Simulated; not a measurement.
Molecular dynamics on a 2×2×1 supercell (12 atoms) of SiTe2 (CdI2 type), relaxed with r2SCAN+rVV10. Forces come from PBEsol in a PAW code: a Nosé-Hoover thermostat at fixed volume, 200 K, steps of 2 fs. Classical nuclei, no spin polarisation; a few dozen steps show the first response, not equilibrium. The structure comes from a prototype and may be hypothetical.

```yaml
crystal:
  lattice:
    - [7.5657182328, -1.0e-10, 0.0]
    - [-3.7828591164, 6.5521041875, 0.0]
    - [0.0, 0.0, 6.7589748737]
  atoms:
    - { symbol: Si, position: [0.0, 0.0, 0.0] }
    - { symbol: Te, position: [0.1666666667, 0.3333333333, 0.2384782025] }
    - { symbol: Te, position: [0.3333333333, 0.1666666667, 0.7615217975] }
    - { symbol: Si, position: [0.0, 0.5, 0.0] }
    - { symbol: Te, position: [0.1666666667, 0.8333333333, 0.2384782025] }
    - { symbol: Te, position: [0.3333333333, 0.6666666667, 0.7615217975] }
    - { symbol: Si, position: [0.5, 0.0, 0.0] }
    - { symbol: Te, position: [0.6666666667, 0.3333333333, 0.2384782025] }
    - { symbol: Te, position: [0.8333333333, 0.1666666667, 0.7615217975] }
    - { symbol: Si, position: [0.5, 0.5, 0.0] }
    - { symbol: Te, position: [0.6666666667, 0.8333333333, 0.2384782025] }
    - { symbol: Te, position: [0.8333333333, 0.6666666667, 0.7615217975] }
kpoints:
  mp_grid: { grid: [3, 3, 3] }
hamiltonian:
  xc: pbesol
scf:
  occupations: { method: fermi_dirac, width: 0.02 }
md:
  ensemble: nvt_nose_hoover
  temperature: 200
  timestep: 2.0
  n_steps: 20
  initial_velocities: maxwell_boltzmann
  seed: 6886
```

Run as `dft run input.yaml --threads 4 --pin off --max-ram 3686MiB --backend cpu --events-out ev --progress --plain --runs-dir out`. Wall time 2.4 min on 4 threads of Arm Neoverse V2 (shared host), load about 0.9 per core; peak host memory 1.2 GiB.

Task: How do temperature and energy develop?

Result: The temperature goes from 200 K to 99 K in 40 fs. The thermostat hasn't had time to restore it. The atoms start on their lattice sites with kinetic energy alone, so much of it first passes into potential energy. By the last step the atoms have moved 0.07 Å in the root mean square, the drift of the whole cell taken out, 0.10 Å at most.

| step | t (fs) | T (K) | free energy F from step 0 (meV/atom) | kinetic energy (meV/atom) | largest force (eV/Å) |
| --- | --- | --- | --- | --- | --- |
| 0 | 0 | 200 | 0.0 | 23.7 | 0.03 |
| 1 | 2 | 199 | 0.1 | 23.6 | 0.08 |
| 2 | 4 | 197 | 0.3 | 23.4 | 0.15 |
| 3 | 6 | 194 | 0.7 | 23.0 | 0.23 |
| 4 | 8 | 189 | 1.3 | 22.4 | 0.30 |
| 5 | 10 | 184 | 1.9 | 21.8 | 0.37 |
| 6 | 12 | 177 | 2.7 | 21.0 | 0.43 |
| 7 | 14 | 170 | 3.6 | 20.1 | 0.49 |
| 8 | 16 | 162 | 4.5 | 19.2 | 0.54 |
| 9 | 18 | 155 | 5.4 | 18.3 | 0.59 |
| 10 | 20 | 147 | 6.4 | 17.4 | 0.63 |
| 11 | 22 | 139 | 7.3 | 16.5 | 0.67 |
| 12 | 24 | 132 | 8.2 | 15.6 | 0.70 |
| 13 | 26 | 125 | 9.0 | 14.8 | 0.72 |
| 14 | 28 | 119 | 9.7 | 14.1 | 0.73 |
| 15 | 30 | 114 | 10.4 | 13.5 | 0.73 |
| 16 | 32 | 109 | 11.0 | 12.9 | 0.73 |
| 17 | 34 | 105 | 11.4 | 12.5 | 0.73 |
| 18 | 36 | 102 | 11.8 | 12.1 | 0.71 |
| 19 | 38 | 100 | 12.1 | 11.9 | 0.69 |
| 20 | 40 | 99 | 12.3 | 11.7 | 0.66 |

Positions (Å) and forces (eV/Å) at step 20:
```
Si   0.012  -0.081  -0.076    -0.057   0.308   0.585
Te  -0.042   2.201   1.584     0.304  -0.174   0.098
Te   1.871   1.109   5.222     0.227  -0.167  -0.456
Si  -1.865   3.279   0.020    -0.104  -0.064  -0.309
Te  -1.843   5.379   1.648    -0.127   0.318  -0.179
Te  -0.007   4.371   5.063    -0.028   0.076   0.324
Si   3.831  -0.058   0.017    -0.240   0.191   0.152
Te   3.775   2.274   1.603    -0.070  -0.251   0.023
Te   5.642   1.080   5.186     0.117  -0.018  -0.270
Si   1.902   3.318  -0.063    -0.147  -0.088   0.326
Te   1.923   5.454   1.648     0.030  -0.016  -0.200
Te   3.791   4.361   5.104     0.094  -0.114  -0.095
```
